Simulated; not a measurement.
Free-standing sheet of MgCl$_{2}$ (a trial structure of the 1H type):

```
CELL_PARAMETERS angstrom
3.51568 0.00000 0.00000
-1.75784 3.04467 0.00000
0.00000 0.00000 32.00000
ATOMIC_POSITIONS crystal
Mg 0.00000 0.00000 0.50000
Cl 0.33333 0.66667 0.54812
Cl 0.33333 0.66667 0.45188
```

These are results of DFT PBE+D3(BJ), scalar-relativistic, plane waves, PAW, not measurements. Settings: cutoff 420 eV, Γ-centred mesh 9×9×1 on the computed 3-atom cell, Gaussian smearing of 0.02 eV; no spin polarisation. The sheet is isolated along c (Coulomb cut-off).

Without a field its gap is 4.89 eV.

**Question.** An external electric field is applied along +c with the atoms held. How do the gap, the energy and the largest force respond?

**Answer.**
```json
{"field (V/Å)": "-0.20", "gap": "4.88 eV", "ΔE (meV/cell)": "-4.9", "largest force (eV/Å)": "0.118"}
{"field (V/Å)": "+0.10", "gap": "4.89 eV", "ΔE (meV/cell)": "-1.2", "largest force (eV/Å)": "0.059"}
{"field (V/Å)": "+0.20", "gap": "4.88 eV", "ΔE (meV/cell)": "-4.9", "largest force (eV/Å)": "0.118"}
{"field (V/Å)": "+0.35", "gap": "4.84 eV", "ΔE (meV/cell)": "-14.9", "largest force (eV/Å)": "0.207"}
```

Run times: 5 timed runs behind this (PBE+D3(BJ) single point; inputs of 3 atoms) needed 8.2 to 47 s of wall time each (median 9.8 s), on one thread (processor not recorded). The program was a development build.
